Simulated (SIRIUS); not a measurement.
Crystal: SiS2.

```
CELL_PARAMETERS angstrom
-1.78765 1.78765 5.14623
1.78765 -1.78765 5.14623
1.78765 1.78765 -5.14623
ATOMIC_POSITIONS crystal
Si 0.00000 0.00000 0.00000
S 0.60217 0.60217 0.00000
S 0.39783 0.39783 0.00000
```

The cell was built by a generator and needn't be a form met in nature.

- Program: SIRIUS 7.10.0
- Task: single point
- Functional: PBE
- Potentials or basis: PseudoDojo 0.4.1 PBE standard (scalar relativistic)
- Cutoff: 725 eV
- Density cutoff: 2900 eV
- k mesh: 10 × 10 × 10
- Occupations: fermi-dirac, width 0.05 eV
- Spin: no spin polarisation

On this cell: pressure 0.0 GPa; largest force 0.003 eV/Å; band gap on the k mesh 0.01 eV.

The same run follows on a disturbed copy (atoms moved at random, drawn with an rms of 0.05 Å):

```
Si S
1.0
    -1.78765    1.78765    5.14623
     1.78765   -1.78765    5.14623
     1.78765    1.78765   -5.14623
Si S
1 2
Direct
  0.00852 0.00230 0.00543
  0.61889 0.60511 0.01996
  0.38878 0.38444 0.98092
```

Task: What does the disturbed cell give?

Result: The energy moves by -2.3 meV/atom; pressure -0.4 GPa; largest force 0.422 eV/Å; band gap on the k mesh none (metal or under the smearing width).

Forces in eV/Å, atoms in the order of the input:
```
Si   0.065  0.020 -0.079
S    0.057  0.128 -0.297
S   -0.122 -0.148  0.376
```

Stress tensor (GPa, compression positive):
```
 0.23  0.25  0.47
 0.25  0.24  0.71
 0.47  0.71 -1.77
```

The energy falls, though the first cell shows no forces: that form is unstable against this distortion, unless noise or another electronic state is at work.

Of two timed runs behind this (PBE single point; inputs of 3 atoms), the shorter took 2.3 min of wall time and the longer 12 min, on one thread of Arm Neoverse V2. The hosts were shared with other jobs.
